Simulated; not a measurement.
Two free-standing sheets computed with a PAW code: GeCl₂ (2H monolayer, relaxed with r2SCAN, a = 3.741 Å); ZrS₂ (1T monolayer, relaxed with r2SCAN, a = 3.693 Å). These are one-electron levels of isolated sheets against the vacuum level; interface dipoles and quasiparticle corrections are left out. All cells are non-magnetic, without nuclear motion, and some may be hypothetical.

| level | GeCl₂ valence top (eV) | GeCl₂ conduction bottom (eV) | ZrS₂ valence top (eV) | ZrS₂ conduction bottom (eV) |
| --- | --- | --- | --- | --- |
| PBE | -7.26 | -4.37 | -6.49 | -5.23 |
| r2SCAN | -7.52 | -4.42 | -6.82 | -5.23 |
| HSE06 | -7.95 | -4.22 | -7.13 | -5.06 |
| HSE06+SOC | -7.93 | -4.25 | -7.08 | -5.06 |
| PBE0 | -8.33 | -3.88 | -7.48 | -4.72 |

Work out the band offsets of the pair with HSE06+SOC.
Valence offset: -7.08 − (-7.93) = 0.85 eV, with ZrS₂ on top. Conduction offset: |-4.25 − (-5.06)| = 0.81 eV, with ZrS₂ lower.

Which type of alignment is that, and where do carriers collect?
Type I: both edges of ZrS₂ lie inside the gap of GeCl₂, so electrons and holes collect in ZrS₂. All levels in the table give this type.

What is the lattice mismatch?
(3.693 − 3.741)/3.741 = -1.3 %, small enough for a commensurate stack with little strain.

Do the edges of ZrS₂ straddle the water redox levels at pH 0, −4.44 and −5.67 eV?
The conduction bottom, -5.06 eV, lies 0.62 eV below H⁺/H₂, and the valence top, -7.08 eV, 1.41 eV below O₂/H₂O: no.

Only the levels marked +SOC include spin-orbit coupling.

Where an edge lies off the special points, it is a point of the mesh or the k point where a search put PBE's edge or least direct gap, reused for the other functionals, whose own edges may lie a little apart; PBE's own value is read along its path and can be a few hundredths of an eV high.

The meshes of the hybrids are coarse, so their gaps aren't converged to the digits shown.

For some runs the program warns that the potential is rough where the density is thin, which bears on empty states near the vacuum.

Time and hardware: 14 timed runs behind this (inputs of 3 atoms) took 4.4 to 76 s of wall time each (median 19 s), on 2 threads of AMD EPYC 7R13 (Zen 3), plus one NVIDIA H100 GPU for 10 of the runs. Among them: PBE band structure (2 runs), 4.4 to 7.5 s each on 2 threads; r2SCAN single point (2 runs), 8.4 to 12 s each on 2 threads; PBE relaxation (2 runs), 6.7 to 50 s each on one NVIDIA H100 GPU, with 2 threads; PBE0 single point (2 runs), 25 to 55 s each on one NVIDIA H100 GPU, with 2 threads. The times give a sense of scale, and aren't a controlled comparison. The hosts were shared, and the program was a development build.
